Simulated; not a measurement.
**CdGe: from a trial structure to a relaxed crystal**

All numbers below come from an electronic-structure code, DFT PBE, scalar-relativistic, plane waves, PAW.

CdGe was placed on the tungsten carbide structure type (P-6m2, No. 187), with Cd in place of W, Ge in place of C, at a guessed volume.

The final relaxation ran on this input, with the default PAW datasets:

```yaml
crystal:
  lattice:
    - [4.4273541017, 0.0, 0.0]
    - [-2.2136770508, 3.8342011236, 0.0]
    - [0.0, 0.0, 2.8878746552]
  atoms:
    - { symbol: Cd, position: [0.0, 0.0, 0.0] }
    - { symbol: Ge, position: [0.6666666667, 0.3333333333, 0.5] }
basis:
  ecutwfc: 420
kpoints:
  mp_grid: { grid: [15, 15, 20] }
hamiltonian:
  xc: pbe
scf:
  occupations: { method: gaussian, width: 0.1 }
output:
  forces: true
  stress: true
  eigenvalues: true
relax:
  adjacent_minimum: "off"
  f_tol: 0.01
  max_steps: 80
  cell: { stress_tol: 0.05 }
```

It can be run as:

```bash
dft run input.yaml --threads 1 --pin off --backend cpu --events-out ev --progress --plain --runs-dir out  # memory cap (--max-ram) not shown
```

End of the output:

```
SCF converged after 4 iterations
Free energy (F): -12549.043147 eV
Harris-Foulkes:  -12549.043147 eV  (|F-HF|=5.46e-12)
Internal energy: -12549.038891 eV  (E = F + TS)
E sigma→0 (E₀):  -12549.041019 eV
Entropy (-TS):   -0.004256 eV (-2.128 meV/atom)
Fermi energy:    9.933974 eV
--- Per-component energies (eV) ---
  E_band       = -613.179357
  E_kinetic    = 614.153272
  E_local      = -5950.519761  (includes V_loc(G=0)·N_el)
  E_nonlocal   = 447.720337
  E_hartree    = 2703.345147
  E_xc         = -252.047076
  E_vxc        = -285.776432  (∫ρ·V_xc dr)
  E_paw        = -6098.799504  (= ΣΔE_a)
  E_vpaw       = -845.447195  (= ΣTr[D̂ρ^β])
  E_aug_tail   = 0.000286  (compensation charges beyond the density's cutoff)
  E_ewald      = -4012.891592
  E_smearing   = -0.004256  (= −TS)
  E_closure    = 0.000000  (closes the sum)
  Σ components = -12549.043147   (vs F -12549.043147, Δ=0.00e0)
--- Forces (eV/Å), atoms counted from 1 ---
  atom   1  Cd     0.00000000     0.00000000     0.00000000
  atom   2  Ge     0.00000000     0.00000000     0.00000000
  max |Σ_I F_I| component: 8.33e-17 eV/Å
--- Stress (GPa, compression-positive) ---
        0.022937       0.000000       0.000000
        0.000000       0.022937       0.000000
        0.000000       0.000000      -0.008618
  P = ⅓ Tr σ = 0.0124 GPa (0.124 kbar)
--- Relaxed structure (2 steps of the walk, 2 accepted, 1 SCFs on fresh bases) ---
  F+E_penalty+E_count = -12549.04314737 eV   max|allowed force component| = 1.804e-16 eV/Å   (the final SCF, on the basis selected at the relaxed cell)
  cell:  # Å, volume = 49.0226 Å³
    - [4.430890, 0.000000, 0.000000]
    - [-2.215445, 3.837263, 0.000000]
    - [0.000000, 0.000000, 2.883257]
  atoms:
    - { symbol: Cd, position: [0.000000, 0.000000, 0.000000] }
    - { symbol: Ge, position: [0.666667, 0.333333, 0.500000] }
```

Total energies depend on the potentials used, so only differences within one code and one set of settings carry meaning.

The result has space group P-6m2 (No. 187). Around Cd lie 2 Cd at 2.88 Å and 6 Ge at 2.94 Å; Ge has 2 Ge at 2.88 Å and 6 Cd at 2.94 Å.

Against the elements it lies at 0.20 eV/atom. Formation energies are uncorrected and refer to the elements' standard structures at the same level.

The k mesh leaves about 4 meV/atom of noise in metals.

A structure relaxed within its symmetry needn't be a true minimum.

Run times: 6 timed runs behind this (inputs of 2 atoms) took 1.4 s to 15 min of wall time each (median 19 s), on one thread (processor not recorded). For example: PBE single point, 3.4 s; PBE cell relaxation (3 runs), 27 s to 15 min each. This isn't a like-for-like benchmark. The program was a development build.
